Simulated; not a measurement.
**Stability test of a HgF3 cell**

Theory: DFT PBE, scalar-relativistic, plane waves, PAW. Cutoff 420 eV; k points 12×12×12 on the computed 4-atom cell (Γ-centred); Gaussian smearing, width 0.10 eV; no spin polarisation.

The cell below (4 atoms, Pm-3m (No. 221)) is relaxed within its symmetry. It is a trial structure, and others of HgF3 can lie lower.

```xyz
4
Lattice="4.3105 0.0000 0.0000 0.0000 4.3105 0.0000 0.0000 0.0000 4.3105" Properties=species:S:1:pos:R:3 pbc="T T T"
Hg    0.0000    0.0000    0.0000
F     2.1553    0.0000    0.0000
F     0.0000    2.1553    0.0000
F     0.0000    0.0000    2.1553
```

For the test a repeat of it with 8 atoms was strained at random by about 1.5 %, the atoms were moved at random (σ = 0.05 Å), and all was relaxed without symmetry on a coarse k mesh with 0.1 eV smearing.

For metals, differences of a few meV/atom aren't resolved. Spin–orbit coupling is left out.

(1) Does it come back?

Results:

(1) It returns to Pm-3m (No. 221), within 1 meV/atom of the start's energy. No instability shows in this cell, though one random start can't exclude a very soft mode.

Cost: 3 runs of about 3.4 core-minutes in all, on Intel Xeon 6975P-C (Granite Rapids) (shared hosts).